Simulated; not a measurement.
Level of theory: DFT PBE, scalar-relativistic, plane waves, PAW. Several structures of RuRh2 were relaxed, and the powder pattern of one of them was computed from 10° to 70° in 2θ (λ = 1.5406 Å; lines under 1 % are left out).

Cu Kα1 powder pattern (kinematic, no thermal factors).
| 2θ (°) | relative intensity |
| --- | --- |
| 14.38 | 10 |
| 28.99 | 6 |
| 33.14 | 18 |
| 36.29 | 65 |
| 44.11 | 24 |
| 44.60 | 100 |
| 47.57 | 53 |
| 49.96 | 1 |
| 56.26 | 3 |
| 56.67 | 3 |
| 60.08 | 4 |
| 66.88 | 27 |
| 69.55 | 16 |

Task: Which structure gives it?
A.

Space group P4/mmm (No. 123). a = 2.701 Å, b = 2.701 Å, c = 6.155 Å, α = 90.00°, β = 90.00°, γ = 90.00°
```tsv
atom	site	symmetry	x	y	z
Ru	1a	4/mmm	0.0000	0.0000	0.0000
Rh	2h	4mm	0.5000	0.5000	0.7022
```

B.

Space group P6/mmm (No. 191). a = 4.319 Å, b = 4.319 Å, c = 2.647 Å, α = 90.00°, β = 90.00°, γ = 120.00°
```csv
atom,site,symmetry,x,y,z
Ru,1a,6/mmm,0.0000,0.0000,0.0000
Rh,2d,-6m2,0.3333,0.6667,0.5000
```

C.

Space group I4/mmm (No. 139). a = 3.787 Å, b = 3.787 Å, c = 6.931 Å, α = 90.00°, β = 90.00°, γ = 90.00°
| atom | site | symmetry | x | y | z |
| --- | --- | --- | --- | --- | --- |
| Ru | 2a | 4/mmm | 0.0000 | 0.0000 | 0.0000 |
| Rh | 4d | -4m2 | 0.0000 | 0.5000 | 0.2500 |

Result: A. Its strongest line, at 2θ = 44.60°, has d = λ/(2 sin θ) = 2.030 Å and is the (1 0 2) reflection of the conventional P4/mmm cell with a = 2.701 Å, c = 6.155 Å. The others have their strongest lines at 41.8° (B); 42.6° (C).

The cells needn't be stable.
